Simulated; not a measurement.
This guess for CrSi₈Mo₃ is about to be relaxed.

```yaml
crystal:
  lattice:
    - [4.75889, 0.00000, 0.00000]
    - [0.00000, 4.75889, 0.00000]
    - [0.00000, 0.00000, 8.26644]
  atoms:
    - { symbol: Cr, position: [0.50000, 0.50000, 0.00000] }
    - { symbol: Si, position: [0.00000, 0.00000, 0.33300] }
    - { symbol: Si, position: [0.00000, 0.50000, 0.83300] }
    - { symbol: Si, position: [0.50000, 0.00000, 0.83300] }
    - { symbol: Si, position: [0.50000, 0.50000, 0.33300] }
    - { symbol: Si, position: [0.00000, 0.00000, 0.66700] }
    - { symbol: Si, position: [0.00000, 0.50000, 0.16700] }
    - { symbol: Si, position: [0.50000, 0.00000, 0.16700] }
    - { symbol: Si, position: [0.50000, 0.50000, 0.66700] }
    - { symbol: Mo, position: [0.00000, 0.00000, 0.00000] }
    - { symbol: Mo, position: [0.00000, 0.50000, 0.50000] }
    - { symbol: Mo, position: [0.50000, 0.00000, 0.50000] }
```

Computed with an electronic-structure code, DFT PBE, scalar-relativistic, plane waves, PAW. Cutoff 420 eV, Gaussian smearing, Γ-centred meshes. Cell and atoms relax first on a coarse mesh and then on a finer one. In between, the cell is made exact in the group found at 0.06 Å. In metals the finer mesh still leaves noise of several meV/atom or more. The steps can't lower the symmetry of their start. Collinear spin, starting moments Cr 3.0 μB; they died out on the coarse mesh, so the last step has no spin.

A guess keeps its type if space group and coordination stay and the shape of the cell changes little (axis ratios within about 15 %, angles within 6°); the volume may change.

Q: Does it keep its structure type, or change into something else?

A: It keeps its type. The symmetry stays P4/mmm (No. 123). The volume per atom shrinks by 15.3 %, from 15.6 to 13.2 Å³. The shortest distance goes from 2.75 Å (Si–Si) to 2.52 Å (Si–Si). The ratio c/a of the conventional cell changes by a factor of 1.00. Counting neighbours within 15 % of an atom's shortest distance, the start has Cr 10, Mo 10, Si 10 and the end Cr 10, Mo 10, Si 10.

The last run used an 8×8×6 mesh (in the run's order of axes) for its 12-atom cell and Gaussian smearing of 0.10 eV. Trial moments died out on the coarse mesh, so the last step has no spin; another magnetic start might hold. A structure relaxed within its symmetry needn't be a true minimum.

Wall-clock times with 12 atoms in the input, where recorded: PBE single point, 45 s; PBE cell relaxation (2 runs), 2.7 to 2.9 min each. They ran on one thread of Intel Xeon at 2.7 GHz. Launch command: `dft run input.yaml --threads 1 --pin off --max-ram 2560MiB --backend cpu --events-out ev --progress --plain --runs-dir out`. The times give a sense of scale, and aren't a controlled comparison. The hosts were shared with other jobs. The program was a development build.
